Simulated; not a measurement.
# NbAs: pressure against volume per atom

All results are calculated. Periodic Kohn-Sham DFT of a crystal at fixed atoms; pressure and stress are positive in compression; the energy is the free energy less that of spherical unpolarised free atoms; site moments are those in the method's own spheres, positive along +z.

Cell of the first row (space group Fm-3m, No. 225):
```
NbAs
1.0
      0.0000     2.5842     2.5842
      2.5842     0.0000     2.5842
      2.5842     2.5842     0.0000
Nb As
1 1
Direct
  0.00000 0.00000 0.00000
  0.50000 0.50000 0.50000
```

Settings of every row: method frozen-core PAW; functional PBE; relativity scalar; k mesh 11x11x11; filling fermi-dirac; smearing width 0.05 eV; wave cutoff 420 eV; paw set soft_2.

Atom start moment: 0 on all atoms.

Limits: the cell comes from a prototype or a list of computed structures and needn't be the stable phase.

```csv
row,volume per atom (Å³),pressure (GPa)
1,17.258,10.089
2,17.983,?
3,18.35,-0.002
4,18.717,-2.725
5,19.451,-7.357
```

Question: what pressure should row 2 give?

Worked fit of pressure. Take u = (V_r/V)^(2/3) − 1 with V_r = 18.534 Å³ an atom, which is twice the finite (Eulerian) strain; such expansions in the strain, on which the Birch-Murnaghan equation of state is built, carry the rest volume and the bulk modulus. The shown rows have u = 0.0487, 0.00667, -0.00653, -0.03168. Least squares give pressure = −1.4044 + 206.834 × u + 598.77 × u² GPa; a straight line predicts inner rows, each left out in turn, worse (root mean square 0.61 against 0.0088 GPa). The rows lie off it by 0.000, -0.004, 0.004, -0.001. The pressure vanishes at u = 0.0067, or V = 18.35 Å³ an atom, and there the bulk modulus at fixed shape and fractions is B = −V dP/dV = (2/3)(1 + u) dP/du = 144 GPa. The withheld row has u = 0.02032, so the fit gives −1.4044 + 206.834 × (0.02032) + 598.77 × (0.02032)² = 3.046 GPa.

The calculation gave 3.034 GPa. The fit lies 0.012 GPa (0.069 % of the column's range) above it; its largest miss of a shown row is 0.004 GPa.

Cost: 5 timed runs behind this (inputs of 2 atoms) took 7.4 to 27 s of wall time each (median 8 s), on one thread of Arm Neoverse N1. Launch command: `dft run input.yaml --threads 1 --pin off --max-ram 2048MiB --backend cpu --events-out ev --progress --plain --runs-dir out`. The hosts were shared with other jobs. The program was a development build.
